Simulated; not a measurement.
A trial form of In3B2H3

Computed with an electronic-structure code, DFT PBE, scalar-relativistic, plane waves, PAW. Cutoff 420 eV, Gaussian smearing, Γ-centred meshes. Cell and atoms relax first on a coarse mesh, the cell is then made exact in the group found at 0.06 to 0.08 Å, and last on a converged mesh; the steps can't lower the symmetry of their start. No spin polarisation.

A trial structure of In3B2H3 was built thus: random cell by space group and Wyckoff sites (Cmmm, No. 65). Its size is a rough estimate.

```
In B H
1.0
     3.45207   -3.51081    0.00000
     3.45207    3.51081    0.00000
     0.00000    0.00000    4.75114
In B H
3 2 3
Direct
  0.71259 0.28741 0.50000
  0.28741 0.71259 0.50000
  0.50000 0.50000 0.00000
  0.27374 0.27374 0.00000
  0.72626 0.72626 0.00000
  0.38197 0.38197 0.50000
  0.61803 0.61803 0.50000
  0.50000 0.50000 0.50000
```

The zero of energy is the elements' standard structures at the same level (H₂ as a molecule); no fitted shifts are applied.

**Question.** Which structure results?

**Answer.** The symmetry stays Cmmm (No. 65). The volume per atom grows by 14.6 %, from 14.4 to 16.5 Å³. The shortest distance goes from 0.81 Å (H–H) to 1.01 Å (H–H). The end is written in a standard setting, so origin, axes and order of atoms can differ from the start's. Conventional cell: a = 5.783 Å, b = 9.391 Å, c = 4.862 Å. In on a site of symmetry m2m is surrounded by 2 H at 2.46 Å and 4 B at 3.00 Å; In on a site of symmetry mmm is surrounded by 2 B at 2.13 Å, 2 H at 2.43 Å and 4 H at 2.63 Å; B has 1 B at 1.51 Å and 1 In at 2.13 Å; around H on a site of symmetry 2mm lie 1 H at 1.01 Å, 1 H at 2.02 Å, 2 In at 2.46 Å and 2 In at 2.63 Å; H on a site of symmetry mmm is surrounded by 2 H at 1.01 Å and 2 In at 2.43 Å.

```
In B H
1.0
     2.89154   -4.69543    0.00000
     2.89154    4.69543    0.00000
     0.00000    0.00000    4.86186
In B H
3 2 3
Direct
  0.83077 0.16923 0.50000
  0.16923 0.83077 0.50000
  0.50000 0.50000 0.00000
  0.13086 0.13086 0.00000
  0.86914 0.86914 0.00000
  0.32529 0.32529 0.50000
  0.67471 0.67471 0.50000
  0.50000 0.50000 0.50000
```

**Question.** Give its energy and gap.

**Answer.** The formation energy is +0.71 eV/atom and the gap on the 6×6×8 mesh of the 8-atom cell is 0 eV (a metal).

The separate elements lie lower, so it is unstable against them.

The last run used Gaussian smearing of 0.10 eV. With hydrogen, zero-point motion can shift formation energies by some tens of meV/atom. A structure relaxed within its symmetry needn't be a true minimum. Another cell of the same search, in P1, lies 0.56 eV/atom lower, so this cell isn't the stable form at this level.

Time and hardware: 3 of the runs behind this (PBE cell relaxation; inputs of 8 atoms) took 55 s to 7 min of wall time each, on 1 to 4 threads of Intel Xeon at 2.7 GHz. Launch command of the longest: `dft run input.yaml --threads 4 --pin off --max-ram 10240MiB --backend cpu --events-out ev --progress --plain --runs-dir out`. The hosts were shared, so the times are rough. The program was a development build.
